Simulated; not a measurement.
Input and command of a calculation (plane waves; scalar-relativistic PAW potentials unless the input names others):

```yaml
crystal:
  lattice:
    - [5.2028457875, 0.0, 0.0]
    - [-2.6014228938, 4.505796624, 0.0]
    - [0.0, 0.0, 28.0]
  atoms:
    - { symbol: Gd, position: [0.3333333333, 0.6666666667, 0.5000656327], spin: 7.57 }
    - { symbol: Bi, position: [0.6666666667, 0.3333333333, 0.4999343673] }
  periodic: [true, true, false]
basis:
  ecutwfc: 420
kpoints:
  mp_grid: { grid: [9, 9, 1] }
hamiltonian:
  xc: pbe
  dispersion: d3bj
scf:
  occupations: { method: gaussian, width: 0.02 }
  lower_state_search: "off"
  algorithm: direct_min
output:
  forces: true
  eigenvalues: true
  stress: true
magnetization:
  spin_polarized: true
```

```bash
dft run input.yaml --threads 4 --pin off --max-ram 10240MiB --backend cpu --events-out ev --progress --plain --runs-dir out
```

Abridged log:
```
Basis set: ecut = 420 eV, 12819 PW (Γ), exchange–correlation on 72×72×384 points (8 copies of the dense FFT grid, shifted against one another)
Bands: 25, of which v1, the nominal top of the filled ones, is band 17 counted from 1 (16 counted from 0)
Symmetry: 6 space group operations
k-points: 12 of 81 (time reversal used)
SCF iter   1: F=—  HF=-21726.739612 eV  |F-HF|=—  |Δ(HF+E_count)|=         —  Δρ=6.06e-2 (↑5.08e-2 ↓6.06e-2)  dr2=3.41e0  dr2_m=1.85e1  M=7.000 μB ∫|m|=7.316 μB  β_m=1.00  ethr=1.03e-2  ⟨swp⟩=5.8  Hψ=2882  notcnv=0
spin=Collinear: Resta preconditioning applied to the charge; magnetization (m = ρ↑ − ρ↓) channel mixes plain (no charge-response kernel on spin).
SCF iter   2: F=—  HF=-21724.188275 eV  |F-HF|=—  |Δ(HF+E_count)|=    2.55e0  Δρ=8.71e-2 (↑7.15e-3 ↓8.71e-2)  dr2=6.03e1  dr2_m=1.11e1  M=4.197 μB ∫|m|=4.394 μB  β_m=0.30  ethr=1.03e-2  ⟨swp⟩=3.8  Hψ=1548  notcnv=0
spin=Collinear: LDOS preconditioning applied to the charge; magnetization (m = ρ↑ − ρ↓) channel mixes plain (no charge-response kernel on spin).
SCF iter   3: F=—  HF=-21727.086599 eV  |F-HF|=—  |Δ(HF+E_count)|=    2.90e0  Δρ=2.81e-2 (↑1.93e-2 ↓2.81e-2)  dr2=1.97e0  dr2_m=3.26e0  M=7.000 μB ∫|m|=7.104 μB  β_m=1.00  ethr=1.03e-2  ⟨swp⟩=2.9  Hψ=1307  notcnv=0  defer=1
SCF iter   4: F=—  HF=-21725.934312 eV  |F-HF|=—  |Δ(HF+E_count)|=    1.15e0  Δρ=5.25e-3 (↑5.25e-3 ↓5.02e-3)  dr2=6.57e-1  dr2_m=2.87e-4  M=7.000 μB ∫|m|=7.123 μB  β_m=1.00  ethr=5.96e-3  ⟨swp⟩=4.5  Hψ=1396  notcnv=0  defer=8
SCF iter   5: F=—  HF=-21727.399448 eV  |F-HF|=—  |Δ(HF+E_count)|=    1.47e0  Δρ=4.16e-3 (↑4.16e-3 ↓3.43e-3)  dr2=3.98e-1  dr2_m=1.05e-3  M=7.000 μB ∫|m|=7.111 μB  β_m=0.30  ethr=1.99e-3  ⟨swp⟩=3.6  Hψ=1259  notcnv=0  defer=8
Mixer restart at iter 5: flushing history
spin-set hold released at iteration 5 (site moments contracting): the magnetisation degrees of freedom join the quasi-Newton model from the next iteration; the mixer history was flushed
SCF iter   6: F=—  HF=-21728.061693 eV  |F-HF|=—  |Δ(HF+E_count)|=   6.62e-1  Δρ=3.29e-3 (↑3.29e-3 ↓1.94e-3)  dr2=1.98e-1  dr2_m=2.99e-3  M=7.000 μB ∫|m|=7.090 μB  ethr=1.20e-3  ⟨swp⟩=2.9  Hψ=1260  notcnv=0  defer=10
Mixer restart at iter 6: flushing history
SCF iter   7: F=—  HF=-21728.717386 eV  |F-HF|=—  |Δ(HF+E_count)|=   6.56e-1  Δρ=2.05e-3 (↑6.46e-4 ↓2.05e-3)  dr2=1.47e-2  dr2_m=1.01e-2  M=7.000 μB ∫|m|=7.050 μB  ethr=4.75e-5  ⟨swp⟩=5.5  Hψ=3187  notcnv=0  defer=12
SCF iter   8: F=—  HF=-21728.718204 eV  |F-HF|=—  |Δ(HF+E_count)|=   8.18e-4  Δρ=3.68e-4 (↑1.15e-4 ↓3.68e-4)  dr2=2.24e-3  dr2_m=1.21e-4  M=7.000 μB ∫|m|=7.037 μB  ethr=4.47e-5  ⟨swp⟩=5.8  Hψ=1597  notcnv=0  defer=12
SCF iter   9: F=—  HF=-21728.717970 eV  |F-HF|=—  |Δ(HF+E_count)|=   2.34e-4  Δρ=3.82e-5 (↑2.47e-5 ↓3.82e-5)  dr2=2.28e-5  dr2_m=5.76e-7  M=7.000 μB ∫|m|=7.045 μB  ethr=6.79e-6  ⟨swp⟩=4.3  Hψ=1340  notcnv=0  defer=10
SCF iter  10: F=—  HF=-21728.717979 eV  |F-HF|=—  |Δ(HF+E_count)|=   8.96e-6  Δρ=7.71e-6 (↑7.71e-6 ↓5.28e-6)  dr2=5.87e-7  dr2_m=1.52e-7  M=7.000 μB ∫|m|=7.046 μB  ethr=6.92e-8  ⟨swp⟩=5.3  Hψ=1690  notcnv=0  defer=8
SCF iter  11: F=—  HF=-21728.717979 eV  |F-HF|=—  |Δ(HF+E_count)|=   6.83e-8  Δρ=1.05e-6 (↑1.05e-6 ↓8.53e-7)  dr2=5.36e-8  dr2_m=1.48e-9  M=7.000 μB ∫|m|=7.046 μB  ethr=1.78e-9  ⟨swp⟩=5.2  Hψ=1520  notcnv=0  defer=6
SCF iter  12: F=-21728.717979 eV  HF=-21728.717979 eV  |F-HF|=2.91e-9  |Δ(HF+E_count)|=   6.37e-9  Δρ=3.60e-7 (↑3.60e-7 ↓2.71e-7)  dr2=2.87e-9  dr2_m=1.25e-10  M=7.000 μB ∫|m|=7.046 μB  ethr=1.62e-10  ⟨swp⟩=4.3  Hψ=1339  notcnv=0  defer=5
SCF iter  13: F=-21728.717979 eV  HF=-21728.717979 eV  |F-HF|=2.26e-10  |Δ(HF+E_count)|=  2.18e-10  Δρ=9.20e-8 (↑7.24e-8 ↓9.20e-8)  dr2=1.88e-10  dr2_m=1.45e-11  M=7.000 μB ∫|m|=7.046 μB  ethr=8.70e-12  ⟨swp⟩=4.7  Hψ=1572  notcnv=0  defer=5
SCF iter  14: F=-21728.717979 eV  HF=-21728.717979 eV  |F-HF|=7.28e-12  |Δ(HF+E_count)|=  2.91e-11  Δρ=1.39e-8 (↑1.26e-8 ↓1.39e-8)  dr2=4.71e-12  dr2_m=4.64e-13  M=7.000 μB ∫|m|=7.046 μB  ethr=1.00e-12  ⟨swp⟩=6.6  Hψ=1199  notcnv=4
SCF iter  15: F=-21728.717979 eV  HF=-21728.717979 eV  |F-HF|=0.00e0  |Δ(HF+E_count)|=    0.00e0  Δρ=4.18e-9 (↑4.18e-9 ↓2.96e-9)  dr2=4.63e-13  dr2_m=1.01e-14  M=7.000 μB ∫|m|=7.046 μB  ethr=1.00e-12  ⟨swp⟩=3.0  Hψ=1026  notcnv=0
SCF iter  16: F=-21728.717979 eV  HF=-21728.717979 eV  |F-HF|=2.91e-11  |Δ(HF+E_count)|=  7.28e-12  Δρ=5.51e-9 (↑1.89e-9 ↓5.51e-9)  dr2=2.99e-13  dr2_m=5.01e-14  M=7.000 μB ∫|m|=7.046 μB  ethr=1.00e-12  ⟨swp⟩=2.1  Hψ=1001  notcnv=0
the search or the solves at the SCF's close seem to have found levels that the self-consistency loop had missed (the run counts 1). By its estimate they hold under 1e-12 electrons; where the run keeps them, the occupations were computed again with them
SCF 1 converged in 16 iterations: F = -21728.717979 eV  dr2 = 2.99e-13
  Residual-converged pass: ⟨swp⟩=1.0  Hψ=601  notcnv=0  max |occ|·‖R‖ = 6.2e-6 eV (tolerance 6.7e-6 eV)  dr2=2.98e-13  dr2_m=4.99e-14  dr2_onsite=3.03e-13  max |Δocc| = 5.0e-126
this state was not tested for a lower state beside it, because a direct minimisation reached the state, and no test of it is asked (direct_minimisation; see scf.lower_state_search)
SCF converged after 16 iterations
Magnetization: 7.0000 μB (20.0000 up, 13.0000 down)
Absolute magnetization: 7.0474 μB (∫|ρ↑−ρ↓|, with the PAW one-centre terms)
Spin contamination: 0.0181 ħ² per cell (⟨S²⟩ above its minimum at these occupations)
Per-site moments (μB) at R_I (Å): [(6.88356046, 1.23909499), (-0.01066958, 1.23909499)]
Free energy (F): -21728.717979 eV
Harris-Foulkes:  -21728.717979 eV  (|F-HF|=2.91e-11)
Internal energy: -21728.717979 eV  (E = F + TS)
E sigma→0 (E₀):  -21728.717979 eV
Fermi energy:    -4.045531 eV
  E_disp       = -0.279386  (pairwise vdW)
--- Forces (eV/Å), atoms counted from 1 ---
  atom   1  Gd     0.00000000     0.00000000    -0.00010269
  atom   2  Bi     0.00000000     0.00000000     0.00010700
--- 2D stress c σ (N/m, compression-positive) ---
       -0.008351       0.000000       0.000000
        0.000000      -0.008351       0.000000
        0.000000       0.000000       0.000000
  P = ½ c Tr σ = -0.0084 N/m
```

Apart from outputs and empty bands, the input differs from a reference run on usual settings in scf.algorithm: left out → "direct_min". The reference, at the same geometry (not necessarily relaxed), gave largest force 0.000 eV/Å, gap on the mesh 0.66 eV. This run converged in 16 SCF iterations (reference: 16) with the reference's energy to 0.01 meV/atom, largest force 0.000 eV/Å, gap on the mesh 0.66 eV.

Spin-orbit coupling is left out, which matters for the bands of heavy elements. Without a Hubbard U the f levels lie too near the Fermi level, so gaps, band edges and the localisation of f electrons are unreliable. The sheet is a generated trial structure of the honeycomb type, which may not exist.

Time: 55 s on 4 threads of Arm Neoverse V2 (shared host), peak memory 1.2 GiB.
